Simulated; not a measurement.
PbS: settings compared

Input:

```yaml
crystal:
  lattice:
    - [0.0, 2.953326, 2.953326]
    - [2.953326, 0.0, 2.953326]
    - [2.953326, 2.953326, 0.0]
  atoms:
    - { symbol: Pb, position: [0.0, 0.0, 0.0] }
    - { symbol: S, position: [0.5, 0.5, 0.5] }
  symmetry: { tolerance: 0.0003 }
kpoints:
  mp_grid: { grid: [5, 5, 5], shift: [0, 0, 0] }
magnetization:
  spin_polarized: false
scf:
  occupations: { method: fermi_dirac, width: 0.012 }
hamiltonian:
  pseudopotentials: { kind: paw }
  xc: pbe
basis:
  ecutwfc: 420
output:
  forces: true
  stress: true
  eigenvalues: true
```

Launch command:

```bash
dft run input.yaml --threads 1 --pin off --max-ram 2560MiB --backend cpu --events-out ev --progress --plain --runs-dir out
```

Origin of the cell: a known structure type with other elements, at an estimated volume, so it need not be a known compound.

Output of this run (shortened):

```
Pseudopotentials: kind: paw
Pseudopotential: Pb, paw, valence charge 14, recommended cutoff 420 eV (normal), Pb.paw
Pseudopotential: S, paw, valence charge 6, recommended cutoff 420 eV (normal), S.paw
Functional definition: PBE
  exchange = pbe_x(kappa = kappa, mu = beta*pi^2/3)
  correlation = pbe_c(beta = beta)
Crystal: 2 atoms, lattice volume = 51.519 Å³
Basis set: ecut = 420 eV, 965 PW (Γ), exchange–correlation on 60×60×60 points (8 copies of the dense FFT grid, shifted against one another)
Bands: 14, of which v1, the nominal top of the filled ones, is band 10 counted from 1 (9 counted from 0)
Symmetry: 48 space group operations
Space group: Fm-3m (ITA 225), of the structure as read, at distance tolerance 1.1e-3 Å
k-points: 10 of 125
[… 4 lines left out …]
Initial density: superposition of atomic densities (neutral atoms: chi_scale 0, normalization atom), corrected by the library's trained network
Functional: x = pbe(κ = 0.804, μ = 0.219515), c = pbe(β = 0.066725)
SCF iter   1: F=—  HF=-12809.561734 eV  Δρ=6.02e-4  dr2=1.79e-4
SCF iter   2: F=—  HF=-12809.560477 eV  Δρ=3.40e-4  dr2=7.43e-5
SCF iter   3: F=—  HF=-12809.560476 eV  Δρ=1.79e-4  dr2=1.78e-5
SCF iter   4: F=—  HF=-12809.560494 eV  Δρ=6.12e-5  dr2=2.15e-6
SCF iter   5: F=—  HF=-12809.560493 eV  Δρ=2.24e-5  dr2=3.28e-7
SCF iter   6: F=-12809.560493 eV  HF=-12809.560493 eV  Δρ=2.99e-6  dr2=5.87e-9
SCF 1 converged in 6 iterations: F = -12809.560493 eV  dr2 = 5.87e-9
SCF converged after 6 iterations
Free energy (F): -12809.560493 eV
Harris-Foulkes:  -12809.560493 eV  (|F-HF|=4.98e-9)
Internal energy: -12809.560493 eV  (E = F + TS)
E sigma→0 (E₀):  -12809.560493 eV
Fermi energy:    8.886863 eV
--- Per-component energies (eV) ---
  E_band       = -52.221986
  E_kinetic    = 394.019688
  E_local      = -1212.000884  (includes V_loc(G=0)·N_el)
  E_nonlocal   = 378.644964
  E_hartree    = 471.733043
  E_xc         = -318.682630
  E_vxc        = -220.709492  (∫ρ·V_xc dr)
  E_paw        = -11003.551961  (= ΣΔE_a)
  E_vpaw       = -335.639736  (= ΣTr[D̂ρ^β])
  E_aug_tail   = 0.000052  (compensation charges beyond the density's cutoff)
  E_ewald      = -1519.722764
  E_smearing   = -0.000000  (= −TS)
  Σ components = -12809.560493   (vs F -12809.560493, Δ=0.00e0)
--- Forces (eV/Å), atoms counted from 1 ---
  atom   1  Pb    -0.000000     0.000000    -0.000000
  atom   2  S      0.000000    -0.000000    -0.000000
  max |Σ_I F_I| component: 0.0 eV/Å
--- Stress (GPa, compression-positive) ---
        2.820848       0.000000       0.000000
       -0.000000       2.820848      -0.000000
       -0.000000       0.000000       2.820848
  P = ⅓ Tr σ = 2.8208 GPa (28.208 kbar)
```

The same input was run again with these changes:

1. `hamiltonian.pseudopotentials` { kind: paw } → { kind: nc, accuracy: standard }
2. `scf.lower_state_search` default → full; `basis.xc_grid` default → 2; `scf.n_extra_bands` default → 32
3. `scf.n_extra_bands` default → 4; `kpoints.mp_grid.grid` [5, 5, 5] → [4, 4, 4]
4. `scf.mixing` default → { algorithm: anderson, beta: 1.0, ndim: 1, preconditioner: none }; `scf.max_iter` default → 60

```
 run        end  SCF iterations  P (GPa)  max force component (eV/Å)  moment (μB)  ΔE(σ→0) (meV/atom)
base  converged               6     2.82                       0.000            –                   0
   1  converged               7     2.90                       0.000            –                   –
   2  converged              13     2.82                       0.000            –                0.00
   3  converged               6     3.15                       0.000            –               14.06
   4  converged              48     2.82                       0.000            –                0.00
```

Energies are compared only where functional, datasets, charge and starting cell are the same.

Not properties of the system: run 3 (too coarse or loose: `kpoints.mp_grid.grid` = [4, 4, 4]).

Caveats of the base run: no spin-orbit coupling, though heavy elements are present.

Run 1: the cutoff lies below the datasets' advice.

Time of the base run: 0.75 s on 1 thread of Arm Neoverse V1 (shared host), peak memory 0.28 GiB, from the program's own first density.
